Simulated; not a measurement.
Input

```yaml
crystal:
  lattice:
    - [2.6791912557, 0.0, 0.0]
    - [-1.3395956279, 2.3202476891, 0.0]
    - [0.0, 0.0, 4.4611535649]
  atoms:
    - { symbol: Pd, position: [0.3333333333, 0.6666666667, 0.25] }
    - { symbol: Pd, position: [0.6666666667, 0.3333333333, 0.75] }
hamiltonian:
  xc: revpbe
  pseudopotentials:
    kind: paw
    paw:
      Pd: "pseudopotentials/Pd.paw"
basis:
  ecutwfc: 420
  fft_grid_basis: typed
kpoints:
  mp_grid: { grid: [21, 21, 11], shift: [0, 0, 0] }
magnetization:
  spin_polarized: false
scf:
  occupations: { method: fermi_dirac, width: 0.1 }
output:
  stress: true
```

Terminal output

```
Engine: dft, aarch64-unknown-linux-gnu
Pseudopotentials: kind: paw
Pseudopotential: Pd, paw, valence charge 18, recommended cutoff 420 eV (normal) 
Functional definition: revPBE
  parameter kappa = 1.245
  parameter beta = 0.06672455060314922
  exchange = pbe_x(kappa = kappa, mu = beta*pi^2/3)
  correlation = pbe_c(beta = beta)
Crystal: 2 atoms, lattice volume = 27.732 Å³
Basis set: ecut = 420 eV, 549 PW (Γ)
Bands: 22, of which v1, the nominal top of the filled ones, is band 18 counted from 1 (17 counted from 0)
Symmetry: 24 space group operations
Space group: P63/mmc (ITA 194), of the structure as read, at distance tolerance 3.0e-5 Å
k-points: 288 of 4851
Non-local potential: Pd, projectors of the file, l = 0: 2, l = 1: 2, l = 2: 2, l = 3: 1
PAW form: soft (Blöchl's): semilocal exchange-correlation on the pseudo side does not see the compensation charge
PAW frozen core: Pd, regenerated for the run's functional, and the local potential with it (the file was generated under x = pbe(κ = 0.804, μ = 0.2195149727645171), c = pbe(β = 0.06672455060314922))
PAW one-centre angular grid: Pd, 590 points (default); XC on 64 Gauss nodes
Initial density: superposition of atomic densities (neutral atoms: chi_scale 0, normalization atom), corrected by the library's trained network
Initial wavefunctions: pseudopotential atomic-orbital guess
Functional: x = revpbe(κ = 1.245, μ = 0.2195149727645171), c = pbe(β = 0.06672455060314922)
SCF iter   1: F=—  HF=-13956.433191 eV  |F-HF|=—  |Δ(HF+E_count)|=         —  Δρ=8.24e-3  dr2=1.39e-2  ethr=1.77e-3  ⟨swp⟩=5.0  Hψ=28527  notcnv=0
SCF iter   2: F=—  HF=-13956.430773 eV  |F-HF|=—  |Δ(HF+E_count)|=   2.42e-3  Δρ=3.58e-3  dr2=2.52e-3  ethr=3.85e-5  ⟨swp⟩=1.0  Hψ=8658  notcnv=0
SCF iter   3: F=—  HF=-13956.430583 eV  |F-HF|=—  |Δ(HF+E_count)|=   1.91e-4  Δρ=7.30e-4  dr2=8.17e-5  ethr=6.99e-6  ⟨swp⟩=2.4  Hψ=8808  notcnv=0
SCF iter   4: F=—  HF=-13956.430606 eV  |F-HF|=—  |Δ(HF+E_count)|=   2.33e-5  Δρ=1.04e-4  dr2=1.11e-6  ethr=2.27e-7  ⟨swp⟩=2.1  Hψ=8437  notcnv=0
iter 5 did not close the SCF: its close was put off for the readings that it lacked (scf_convergence_deferred on its scf_iter line)
SCF iter   5: F=-13956.430607 eV  HF=-13956.430607 eV  |F-HF|=4.41e-8  |Δ(HF+E_count)|=   5.62e-7  Δρ=2.45e-5  dr2=9.97e-8  ethr=3.09e-9  ⟨swp⟩=2.4  Hψ=10110  notcnv=0
SCF iter   6: F=-13956.430607 eV  HF=-13956.430607 eV  |F-HF|=1.24e-9  |Δ(HF+E_count)|=   5.02e-8  Δρ=5.74e-6  dr2=7.45e-9  ethr=2.77e-10  ⟨swp⟩=1.8  Hψ=20286  notcnv=0
SCF 1 converged in 6 iterations: F = -13956.430607 eV  dr2 = 7.45e-9
SCF converged after 6 iterations
Free energy (F): -13956.430607 eV
Harris-Foulkes:  -13956.430607 eV  (|F-HF|=1.24e-9)
Internal energy: -13956.302398 eV  (E = F + TS)
E sigma→0 (E₀):  -13956.366502 eV
Entropy (-TS):   -0.128209 eV (-64.105 meV/atom)
Fermi energy:    21.623435 eV
--- Per-component energies (eV) ---
  E_band       = -216.468875
  E_kinetic    = 1032.078098
  E_local      = -3325.998491  (includes V_loc(G=0)·N_el)
  E_nonlocal   = 433.081257
  E_hartree    = 1364.365616
  E_xc         = -339.547068
  E_vxc        = -425.850953  (∫ρ·V_xc dr)
  E_paw        = -7511.613718  (= ΣΔE_a)
  E_vpaw       = -658.507335  (= ΣTr[D̂ρ^β])
  E_aug_tail   = 0.000415  (compensation charges beyond the density's cutoff)
  E_ewald      = -5608.512185
  E_core_change = -0.156323  (= ΣΔE_core)
  E_smearing   = -0.128209  (= −TS)
  E_closure    = 0.000000  (closes the sum)
  Σ components = -13956.430607   (vs F -13956.430607, Δ=0.00e0)
--- Stress (GPa, compression-positive) ---
       27.310834       0.000000       0.000000
        0.000000      27.310834       0.000000
        0.000000       0.000000      26.817750
  P = ⅓ Tr σ = 27.1465 GPa (271.465 kbar)
```

The revPBE equation of state behind this (2 atoms in its input) took 4.8 s of wall time on 2 threads (processor not recorded). The program was a development build.
